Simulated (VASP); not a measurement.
**CaO: relaxation of the atoms with PBEsol**

The system is CaO, a slab with vacuum.

```
Ca O
1.0
     3.37635    0.00000    0.00000
     0.00000    3.37635    0.00000
     0.00000    0.00000   25.93720
Ca O
6 6
Direct
  0.00000 0.00000 0.26988
  0.50000 0.50000 0.36193
  0.00000 0.00000 0.45398
  0.50000 0.50000 0.54602
  0.00000 0.00000 0.63807
  0.50000 0.50000 0.73012
  0.50000 0.50000 0.26988
  0.00000 0.00000 0.36193
  0.50000 0.50000 0.45398
  0.00000 0.00000 0.54602
  0.50000 0.50000 0.63807
  0.00000 0.00000 0.73012
```

The cell was built by a generator and needn't be a form met in nature.

```
Program                : VASP 6.6.1
Task                   : relaxation of the atoms
Functional             : PBEsol
Potentials or basis    : VASP PAW PBE potentials, release 64 (Ca_sv, O)
Cutoff                 : 520 eV
k mesh                 : 8 × 8 × 1
Occupations            : gaussian, width 0.03 eV
Spin                   : no spin polarisation
Dipole correction      : yes
Further INCAR settings : ALGO = Normal; EDIFF = 1e-07; IBRION = 2; EDIFFG = -0.01; NSW = 90
```

```yaml
Energy_gained_by_relaxing: 1.3 meV/atom
Ionic_steps: 15
Largest_force_after_relaxing: 0.008 eV/Å
Band_gap_on_the_k_mesh: 3.09 eV, direct
```

Forces in eV/Å, atoms in the order of the input:
```
Ca   0.000  0.000  0.001
Ca   0.000  0.000  0.004
Ca   0.000  0.000  0.001
Ca   0.000  0.000 -0.001
Ca   0.000  0.000 -0.004
Ca   0.000  0.000 -0.001
O    0.000  0.000  0.002
O    0.000  0.000  0.004
O    0.000  0.000 -0.008
O    0.000  0.000  0.008
O    0.000  0.000 -0.004
O    0.000  0.000 -0.002
```

The path:
| step | energy change (eV) | largest force (eV/Å) | pressure (GPa) |
| --- | --- | --- | --- |
| 1 | 0.0000 | 0.2239 | -1.34 |
| 2 | -0.0073 | 0.1388 | -1.31 |
| 3 | -0.0128 | 0.1086 | -1.22 |
| 4 | -0.0143 | 0.0476 | -1.16 |
| 5 | -0.0143 | 0.0368 | -1.17 |
| 6 | -0.0145 | 0.0175 | -1.16 |
| 7 | -0.0146 | 0.0227 | -1.15 |
| 8 | -0.0147 | 0.0186 | -1.14 |
| 9 | -0.0147 | 0.0216 | -1.12 |
| 10 | -0.0149 | 0.0202 | -1.11 |
| 11 | -0.0149 | 0.0232 | -1.10 |
| 12 | -0.0150 | 0.0143 | -1.08 |
| 13 | -0.0151 | 0.0169 | -1.06 |
| 14 | -0.0151 | 0.0109 | -1.07 |
| 15 | -0.0151 | 0.0077 | -1.06 |

Final structure:
```
Ca O
1.0
     3.37635    0.00000    0.00000
     0.00000    3.37635    0.00000
     0.00000    0.00000   25.93720
Ca O
6 6
Cartesian
  0.0000 0.0000 7.0247
  1.6882 1.6882 9.3803
  0.0000 0.0000 11.7725
  1.6882 1.6882 14.1647
  0.0000 0.0000 16.5569
  1.6882 1.6882 18.9125
  1.6882 1.6882 7.0449
  0.0000 0.0000 9.3692
  1.6882 1.6882 11.7782
  0.0000 0.0000 14.1590
  1.6882 1.6882 16.5680
  0.0000 0.0000 18.8923
```

Levels at points of the mesh, in eV from the valence-band top:
| k point | band 45 | band 46 | band 47 | band 48 | band 49 | band 50 | band 51 | band 52 |
| --- | --- | --- | --- | --- | --- | --- | --- | --- |
| (0.00, 0.00, 0.00) | -0.01 | -0.01 | 0.00 | 0.00 | 3.09 | 3.17 | 3.50 | 3.79 |
| (0.50, 0.00, 0.00) | -1.04 | -1.04 | -0.83 | -0.83 | 5.54 | 5.54 | 6.06 | 6.06 |
| (0.50, 0.50, 0.00) | -0.50 | -0.50 | -0.32 | -0.32 | 3.67 | 3.67 | 4.38 | 4.38 |

Run time: 22 min on 4 MPI ranks on Intel(R) Xeon(R) Platinum 8259CL CPU @ 2.50GHz (Skylake/Cascade Lake), on a shared host, peak memory 0.54 GiB a rank.

Caveat: the PAW data sets were made with another functional, which shifts forces and pressure a little.
